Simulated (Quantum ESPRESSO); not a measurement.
**CaO (Lime): zone-centre phonons**

Which modes does CaO (Lime) have at the zone centre?

Method: DFT PBE, scalar-relativistic, plane waves, GBRV ultrasoft pseudopotentials, in Quantum ESPRESSO 7.5.

**1. The starting structure**

It takes space group Fm-3m (No. 225, cubic). Conventional cell: a = 4.813 Å, b = 4.813 Å, c = 4.813 Å, α = 90.00°, β = 90.00°, γ = 90.00°. Nearest to Ca lie 6 O at 2.41 Å. O has 6 Ca at 2.41 Å nearest. Farther neighbours and most contacts between anions are not listed.

**2. A first look**

A cheap run with smearing and empty bands tells whether the crystal has a gap, which decides between fixed occupations and smearing later on.

Input file probe.in:

```
&CONTROL
  calculation = 'scf'
  prefix      = 'x'
  outdir      = './tmp'
  pseudo_dir  = './pseudo'
  tprnfor     = .true.
  tstress     = .true.
  verbosity   = 'high'
/
&SYSTEM
  ibrav       = 2
  celldm(1)   = 9.09525184
  nat         = 2
  ntyp        = 2
  ecutwfc     = 55.0
  ecutrho     = 440.0
  occupations = 'smearing'
  smearing    = 'gaussian'
  degauss     = 0.01
/
&ELECTRONS
  conv_thr         = 1.0d-07
  mixing_beta      = 0.7
  electron_maxstep = 100
/
ATOMIC_SPECIES
 Ca     40.0780  Ca.upf
 O      15.9990  O.upf
ATOMIC_POSITIONS crystal
 Ca     0.000000000   0.000000000   0.000000000
 O      0.500000000   0.500000000   0.500000000
K_POINTS automatic
 6 6 6 0 0 0
```

Launch:

```
$ OMP_NUM_THREADS=1 mpirun -n 4 pw.x -nk 4 -in probe.in > probe.out
```

The log of the run:

```text
[banners, grids, parts of the stress and lines that vanish by symmetry left out]
Program PWSCF v.7.5
     bravais-lattice index     =            2
     lattice parameter (alat)  =       9.0953  a.u.
[...]
kinetic-energy cutoff     =      55.0000  Ry
     charge density cutoff     =     440.0000  Ry
     scf convergence threshold =      1.0E-07
[...]
Exchange-correlation= SLA  PW   PBE  PBE
                           (   1   4   3   4   0   0   0)
[...]
48 Sym. Ops., with inversion, found
[...]
(     0          1          0      )
                  (     0          0          1      )
[...]
(  0.0000000  1.0000000  0.0000000 )
                  (  0.0000000  0.0000000  1.0000000 )
[...]
(     1          0         -1      )
                  (     0          0         -1      )
[...]
(  0.0000000 -1.0000000  0.0000000 )
[...]
(     0          1         -1      )
                  (     0          1          0      )
[...]
( -1.0000000  0.0000000  0.0000000 )
                  (  0.0000000  1.0000000  0.0000000 )
[...]
number of k points=    16  Gaussian smearing, width (Ry)=  0.0100
[...]
End of self-consistent calculation
[...]
the Fermi energy is     9.3888 ev
!    total energy              =    -107.51424986 Ry
[...]
convergence has been achieved in   8 iterations
[...]
atom    1 type  1   force =     0.00000000    0.00000000    0.00000000
     atom    2 type  2   force =     0.00000000    0.00000000   -0.00000000
[...]
Total force =     0.000000     Total SCF correction =     0.000000
[...]
total   stress  (Ry/bohr**3)                   (kbar)     P=       11.74
[...]
XML data file, charge density, pseudopotentials, collected wavefunctions

   JOB DONE.
```

Run time: 2.8 s. Hardware: 4 MPI ranks of Arm Neoverse V1, shared host.

This step gave:

```yaml
volume_per_atom: 13.94 Å³
pressure: 1.174 GPa
gap_on_the_k_mesh: 3.663 eV
```

A gap of 3.7 eV opens on this mesh, so the crystal is taken as an insulator; the start stands at 1.2 GPa.

**3. Relaxing the cell and atoms**

The relaxation runs at a cutoff a fifth above that of the response, since stress converges more slowly with the basis than frequencies do. Forces and stress are brought to rest with tight thresholds.

Input file relax.in:

```
&CONTROL
  calculation   = 'vc-relax'
  prefix        = 'x'
  outdir        = './tmp'
  pseudo_dir    = './pseudo'
  tprnfor       = .true.
  tstress       = .true.
  forc_conv_thr = 2.0d-05
  etot_conv_thr = 1.0d-07
  nstep         = 40
/
&SYSTEM
  ibrav       = 2
  celldm(1)   = 9.09525184
  nat         = 2
  ntyp        = 2
  ecutwfc     = 66
  ecutrho     = 528.0
  occupations = 'fixed'
  nbnd        = 10
/
&ELECTRONS
  conv_thr         = 1.0d-11
  mixing_beta      = 0.7
  electron_maxstep = 100
/
&IONS
/
&CELL
  press_conv_thr = 0.2
/
ATOMIC_SPECIES
 Ca     40.0780  Ca.upf
 O      15.9990  O.upf
ATOMIC_POSITIONS crystal
 Ca     0.000000000   0.000000000   0.000000000
 O      0.500000000   0.500000000   0.500000000
K_POINTS automatic
 8 8 8 0 0 0
```

Launch:

```
$ OMP_NUM_THREADS=1 mpirun -n 4 pw.x -nk 4 -in relax.in > relax.out
```

The log of the run:

```text
[banners, grids, parts of the stress and lines that vanish by symmetry left out]
[banner, memory and clock lines left out]
Program PWSCF v.7.5

[...]
kinetic-energy cutoff     =      66.0000  Ry
     charge density cutoff     =     528.0000  Ry
     scf convergence threshold =      1.0E-11
[...]
energy convergence thresh.=      1.0E-07
     force convergence thresh. =      2.0E-05
     press convergence thresh. =      2.0E-01
     Exchange-correlation= SLA  PW   PBE  PBE
                           (   1   4   3   4   0   0   0)
[...]
48 Sym. Ops., with inversion, found
[...]
number of k points=    29
[...]
End of self-consistent calculation
[...]
highest occupied, lowest unoccupied level (ev):     7.7353   11.3981
!    total energy              =    -107.51443906 Ry
[...]
convergence has been achieved in  12 iterations
[...]
atom    1 type  1   force =    -0.00000000   -0.00000000    0.00000000
     atom    2 type  2   force =     0.00000000    0.00000000   -0.00000000
     Total force =     0.000000     Total SCF correction =     0.000000
[...]
total   stress  (Ry/bohr**3)                   (kbar)     P=       12.70
[...]
number of bfgs steps    =   0
[...]
CELL_PARAMETERS (alat=  9.09525184)
[...]
ATOMIC_POSITIONS (crystal)
Ca               0.0000000000        0.0000000000       -0.0000000000
O                0.5000000000        0.5000000000        0.5000000000
[...]
New effective cutoffs (rho, wfc):  524.60   65.72
[...]
End of self-consistent calculation
[...]
highest occupied, lowest unoccupied level (ev):     7.6639   11.3281
!    total energy              =    -107.51451487 Ry
[...]
convergence has been achieved in   8 iterations
[...]
atom    1 type  1   force =     0.00000000   -0.00000000    0.00000000
     atom    2 type  2   force =    -0.00000000    0.00000000   -0.00000000
     Total force =     0.000000     Total SCF correction =     0.000000
[...]
total   stress  (Ry/bohr**3)                   (kbar)     P=        5.62
[...]
number of bfgs steps    =   1
[...]
CELL_PARAMETERS (alat=  9.09525184)
[...]
ATOMIC_POSITIONS (crystal)
Ca               0.0000000000        0.0000000000       -0.0000000000
O                0.5000000000        0.5000000000        0.5000000000
[...]
New effective cutoffs (rho, wfc):  522.80   65.49
[...]
End of self-consistent calculation
[...]
highest occupied, lowest unoccupied level (ev):     7.6073   11.2723
!    total energy              =    -107.51453386 Ry
[...]
convergence has been achieved in  11 iterations
[...]
atom    1 type  1   force =     0.00000000    0.00000000   -0.00000000
     atom    2 type  2   force =    -0.00000000   -0.00000000    0.00000000
     Total force =     0.000000     Total SCF correction =     0.000000
[...]
total   stress  (Ry/bohr**3)                   (kbar)     P=        0.11
[...]
number of bfgs steps    =   2
[...]
small trust_radius: resetting bfgs history
[...]
CELL_PARAMETERS (alat=  9.09525184)
[...]
ATOMIC_POSITIONS (crystal)
Ca               0.0000000000        0.0000000000       -0.0000000000
O                0.5000000000        0.5000000000        0.5000000000
[...]
New effective cutoffs (rho, wfc):  522.78   65.49
[...]
End of self-consistent calculation
[...]
highest occupied, lowest unoccupied level (ev):     7.6067   11.2718
!    total energy              =    -107.51453386 Ry
[...]
convergence has been achieved in   5 iterations
[...]
atom    1 type  1   force =     0.00000000    0.00000000    0.00000000
     atom    2 type  2   force =     0.00000000    0.00000000    0.00000000
     Total force =     0.000000     Total SCF correction =     0.000000
[...]
total   stress  (Ry/bohr**3)                   (kbar)     P=        0.05
[...]
bfgs converged in   4 scf cycles and   3 bfgs steps
[...]
End of BFGS Geometry Optimization
     Final enthalpy           =    -107.5145338621 Ry
     File ./tmp/x.bfgs deleted, as requested
[...]
CELL_PARAMETERS (alat=  9.09525184)
[...]
ATOMIC_POSITIONS (crystal)
Ca               0.0000000000        0.0000000000       -0.0000000000
O                0.5000000000        0.5000000000        0.5000000000
[...]
Final scf calculation at the relaxed structure.
[...]
kinetic-energy cutoff     =      66.0000  Ry
     charge density cutoff     =     528.0000  Ry
     scf convergence threshold =      1.0E-13
[...]
press convergence thresh. =      2.0E-01
     Exchange-correlation= SLA  PW   PBE  PBE
                           (   1   4   3   4   0   0   0)
[...]
48 Sym. Ops., with inversion, found
[...]
number of k points=    29
[...]
c_bands:  1 eigenvalues not converged
[...]
End of self-consistent calculation
[...]
highest occupied, lowest unoccupied level (ev):     7.6067   11.2718
!    total energy              =    -107.51453630 Ry
[...]
convergence has been achieved in  13 iterations
[...]
atom    1 type  1   force =     0.00000000    0.00000000    0.00000000
     atom    2 type  2   force =    -0.00000000   -0.00000000   -0.00000000
     Total force =     0.000000     Total SCF correction =     0.000000
[...]
total   stress  (Ry/bohr**3)                   (kbar)     P=        0.05
[...]
XML data file, charge density, pseudopotentials, collected wavefunctions
```

It took 24 s on 4 MPI ranks.

Step by step:

```tsv
step	energy less that of the first step (eV)	largest force (eV/Å)	pressure (GPa)	volume (Å³)
1	0.0000	0.0000	1.27	27.87
2	-0.0010	0.0000	0.56	28.05
3	-0.0013	0.0000	0.01	28.20
4	-0.0013	0.0000	0.01	28.20
5	-0.0013	0.0000	0.01	28.20
```

```tsv
conventional cell, symmetrised	before	after	change
a (Å)	4.813	4.832	+0.4 %
b (Å)	4.813	4.832	+0.4 %
c (Å)	4.813	4.832	+0.4 %
volume (Å³/atom)	13.94	14.10	+1.2 %
```

Final coordinates:

```cif
data_structure
_symmetry_space_group_name_H-M 'P 1'
_symmetry_Int_Tables_number 1
_cell_length_a 3.4166
_cell_length_b 3.4166
_cell_length_c 3.4166
_cell_angle_alpha 60.000
_cell_angle_beta 60.000
_cell_angle_gamma 60.000
_cell_volume 28.20
loop_
_atom_site_label
_atom_site_type_symbol
_atom_site_fract_x
_atom_site_fract_y
_atom_site_fract_z
_atom_site_occupancy
Ca1 Ca 0.00000 0.00000 0.00000 1
O2 O 0.50000 0.50000 0.50000 1
```

The last row of the table of steps is pw.x's closing run on a basis chosen anew for the final cell, so its energy can jump.

This step gave:

| Quantity | Value |
| --- | --- |
| volume per atom | 14.10 Å³ |
| pressure | 0.005 GPa |
| gap on the k-mesh | 3.665 eV |

The volume changes by +1.2 % from the cell with which this run began.

**4. Ground state**

Perturbation theory inherits every error of the wavefunctions, so the threshold is set near the limit of the arithmetic. With a gap, occupations are fixed, which also allows the response to an electric field.

Input file scf.in:

```
&CONTROL
  calculation = 'scf'
  prefix      = 'x'
  outdir      = './tmp'
  pseudo_dir  = './pseudo'
  tprnfor     = .true.
  tstress     = .true.
/
&SYSTEM
  ibrav       = 2
  celldm(1)   = 9.13074908
  nat         = 2
  ntyp        = 2
  ecutwfc     = 55.0
  ecutrho     = 440.0
  occupations = 'fixed'
  nbnd        = 10
/
&ELECTRONS
  conv_thr         = 1.0d-12
  mixing_beta      = 0.7
  electron_maxstep = 100
/
ATOMIC_SPECIES
 Ca     40.0780  Ca.upf
 O      15.9990  O.upf
ATOMIC_POSITIONS crystal
 Ca     0.000000000   0.000000000   0.000000000
 O      0.500000000   0.500000000   0.500000000
K_POINTS automatic
 8 8 8 0 0 0
```

Launch:

```
$ OMP_NUM_THREADS=1 mpirun -n 4 pw.x -nk 4 -in scf.in > scf.out
```

The log of the run:

```text
[banners, grids, parts of the stress and lines that vanish by symmetry left out]
[banner, memory and clock lines left out]
Program PWSCF v.7.5

[...]
kinetic-energy cutoff     =      55.0000  Ry
     charge density cutoff     =     440.0000  Ry
     scf convergence threshold =      1.0E-12
[...]
Exchange-correlation= SLA  PW   PBE  PBE
                           (   1   4   3   4   0   0   0)
[...]
48 Sym. Ops., with inversion, found
[...]
number of k points=    29
[...]
End of self-consistent calculation
[...]
highest occupied, lowest unoccupied level (ev):     7.6066   11.2719
!    total energy              =    -107.51435346 Ry
[...]
convergence has been achieved in  16 iterations
[...]
atom    1 type  1   force =     0.00000000   -0.00000000    0.00000000
     atom    2 type  2   force =     0.00000000    0.00000000    0.00000000
     Total force =     0.000000     Total SCF correction =     0.000000
[...]
total   stress  (Ry/bohr**3)                   (kbar)     P=       -0.96
[...]
XML data file, charge density, pseudopotentials, collected wavefunctions
```

The job ended after 4.8 s (4 MPI ranks; 19 s of CPU time).

Read from the output:

| Property | Result |
| --- | --- |
| pressure | -0.09600 GPa |

The cell stands at -0.096 GPa, close enough for phonons.

[end of part 1 of 5]

[Host names and launcher messages were left out of these logs when they were recorded.]

[Logs are printed without paths, hosts, clocks, repeated set-up lines and the standing remarks that a program may print on its own settings, such as how far it seeks lower states.]

[Hosts, paths, dates, database ids (printed as entryN), source tags and the programs' standing remarks are cut or masked in the printed files.]
